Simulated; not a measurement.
## Polymorphs of GaHg₂

The calculation used DFT PBE, scalar-relativistic, plane waves, PAW. All cells share a 420 eV cutoff and Γ-centred k meshes spaced at most about 0.3 Å⁻¹ (about 0.25 or finer for metals, 2π included). No spin polarisation.

Formation energies are uncorrected and refer to the elements' standard structures at the same level. The references include crystalline Hg.

All energies are static (0 K, no zero-point motion). The comparison covers the computed candidates alone. Spin–orbit coupling, which can matter for Hg, is left out.

Invented guesses were relaxed alike, and ends that match in structure were merged. ΔE counts from the first row. Coordination counts all near atoms (those within 1.25 times the shortest distance at each site; a plus sign parts nearer from farther groups). The ends were matched against large subsets of the Crystallography Open Database and the Materials Project, so a missing match doesn't prove that a structure is unreported.

```json
{"#": "1", "reached from": "rutile type (P4_2/mnm)", "type and space group": "rutile, P4_2/mnm (No. 136)", "atoms": "6", "Å³/atom": "28.5", "coordination": "Ga 6, Hg 3", "ΔE (meV/atom)": "0", "gap on mesh (eV)": "0.00", "in databases": "no match", "checks": "-"}
{"#": "2", "reached from": "ScSi2 type (P6/mmm)", "type and space group": "P6/mmm (No. 191)", "atoms": "3", "Å³/atom": "24.5", "coordination": "Ga 2+12, Hg 5+6", "ΔE (meV/atom)": "24", "gap on mesh (eV)": "0.00", "in databases": "no match", "checks": "imaginary modes at Γ (to 26i cm⁻¹)"}
{"#": "3", "reached from": "cubic Laves (C15) type (Fd-3m)", "type and space group": "cubic Laves (C15), Fd-3m (No. 227)", "atoms": "6", "Å³/atom": "26.1", "coordination": "Ga 16, Hg 6+6", "ΔE (meV/atom)": "116", "gap on mesh (eV)": "0.00", "in databases": "no match", "checks": "-"}
```

The lowest: Space group P4_2/mnm (No. 136), tetragonal, a = 7.027 Å, c = 3.464 Å. Around Ga lie 6 Hg at 2.70–2.85 Å and 2 Ga at 3.46 Å; Hg has 3 Ga at 2.70–2.85 Å. Its energy over the elements is +0.07 eV/atom. The separate elements lie lower, so it is unstable against them. An observed structure of this formula, if there is one, may be missing.

```cif
data_structure
_symmetry_space_group_name_H-M 'P4_2/mnm'
_symmetry_Int_Tables_number 136
_cell_length_a 7.0266
_cell_length_b 7.0266
_cell_length_c 3.4639
_cell_angle_alpha 90.000
_cell_angle_beta 90.000
_cell_angle_gamma 90.000
_cell_volume 171.02
loop_
_atom_site_label
_atom_site_type_symbol
_atom_site_symmetry_multiplicity
_atom_site_Wyckoff_symbol
_atom_site_fract_x
_atom_site_fract_y
_atom_site_fract_z
_atom_site_occupancy
Ga1 Ga 2 a 0.00000 0.00000 0.00000 1
Hg1 Hg 4 f 0.27221 0.27221 0.00000 1
```

The second: Space group P6/mmm (No. 191), hexagonal, a = 5.370 Å, c = 2.942 Å. Around Ga lie 2 Ga at 2.94 Å and 12 Hg at 3.43 Å; Hg is surrounded by 5 Hg at 2.94–3.10 Å and 6 Ga at 3.43 Å. Counting all near atoms, the first has Ga 6, Hg 3 and the second has Ga 2+12, Hg 5+6. Cells relaxed within their symmetry can be saddle points. Some structure types and database cells were kept out of the candidates from the start, so a known form may be missing.
